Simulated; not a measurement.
Trial structures of Zn2Cd3Se: starts and ends

Computed with DFT PBE, scalar-relativistic, plane waves, PAW. All cells share a 420 eV cutoff and Γ-centred k meshes spaced about 0.3 Å⁻¹ or finer (0.25 for metals, 2π included). No spin polarisation in the final relaxations.

Each guess was relaxed in cell and atoms at zero pressure, within the symmetry of its start. All energies are static (0 K, no zero-point motion). Coordination counts Cd or Zn atoms around Se (for each partner element, those within 1.25 times its shortest distance or 1.15 times the sum of covalent radii, where it is the nearest in units of that sum or under 1.3; a plus sign parts groups by distance over the sum of covalent radii).

| guess | made from | start group | V start (Å³/atom) | end group | V end (Å³/atom) | coordination at the end | gap on mesh (eV) | E over the lowest end (meV/atom) |
| --- | --- | --- | --- | --- | --- | --- | --- | --- |
| 1 | Hf2SiAs3 type | P-4m2 | 18.5 | ? | ? | ? | ? | ? |
| 2 | random cell | P4mm | 23.7 | P4mm | 22.7 | Se 8 | 0 | 58 |
| 3 | a cell proposed by chemical analogy | P-4m2 | 20.6 | P-4m2 | 23.9 | Se 4+4 | 0 | 0 |
| 4 | Al3Ni2Pt type | P4/mmm | 20.3 | P4/mmm | 21.2 | Se 10 | 0 | 21 |
| 5 | CaSm2S3 type | P-3m1 | 19.7 | P-3m1 | 22.4 | Se 6 | 0 | 2 |

Guess 1 as it starts:

```xyz
6
Lattice="3.6742 0.0000 0.0000 0.0000 3.6742 0.0000 0.0000 0.0000 8.2408" Properties=species:S:1:pos:R:3 pbc="T T T"
Zn    1.8371    0.0000    6.0527
Zn    0.0000    1.8371    2.1881
Cd    1.8371    0.0000    3.1823
Cd    0.0000    1.8371    5.0585
Cd    0.0000    0.0000    0.0000
Se    1.8371    1.8371    0.0000
```

Problem. Predict the end of this guess and its energy over the lowest end.

Solution. It ends in space group P-4m2 (No. 115), with a = 4.036 Å, c = 8.108 Å, 22.0 Å³/atom and no gap; its coordination is Se 4+4. It lies 64 meV/atom over the lowest end, within the noise of guess 2 and so the highest of the set. Counting Cd or Zn atoms around Se, this end and the lowest (guess 3) both have Se 4+4.

```cif
data_structure
_symmetry_space_group_name_H-M 'P-4m2'
_symmetry_Int_Tables_number 115
_cell_length_a 4.0357
_cell_length_b 4.0357
_cell_length_c 8.1083
_cell_angle_alpha 90.000
_cell_angle_beta 90.000
_cell_angle_gamma 90.000
_cell_volume 132.06
loop_
_atom_site_label
_atom_site_type_symbol
_atom_site_symmetry_multiplicity
_atom_site_Wyckoff_symbol
_atom_site_fract_x
_atom_site_fract_y
_atom_site_fract_z
_atom_site_occupancy
Zn1 Zn 2 g 0.50000 0.00000 0.72076 1
Cd1 Cd 2 g 0.50000 0.00000 0.37056 1
Cd2 Cd 1 a 0.00000 0.00000 0.00000 1
Se1 Se 1 b 0.50000 0.50000 0.00000 1
```

Energies over the elements count from the elements' standard structures at the same level, with no fitted energy shifts.

Problem. Is the lowest end bound against the elements?

Solution. Too close to call: its formation energy is 0.00 eV/atom. The formation energy is too near zero to say whether this cell lies below the elements.

The k mesh leaves some 4 meV/atom of noise in the energy of each metallic cell. The reference form of Se is held partly by dispersion forces, which this level lacks. Cells relaxed within their symmetry can be saddle points. A lower structure may well exist outside this small set. Some candidate types were left out of the draw beforehand, so a known form may be missing.

Time and hardware: 10 of the runs behind this (PBE cell relaxation; inputs of 6 atoms) took 29 s to 12 min of wall time each (median 3 min), on one thread of AMD EPYC 7R43 (Zen 3). Launch command: `dft run input.yaml --threads 1 --pin off --max-ram 2560MiB --backend cpu --events-out ev --progress --plain --runs-dir out`. The hosts were shared, so the times are rough. The program was a development build.
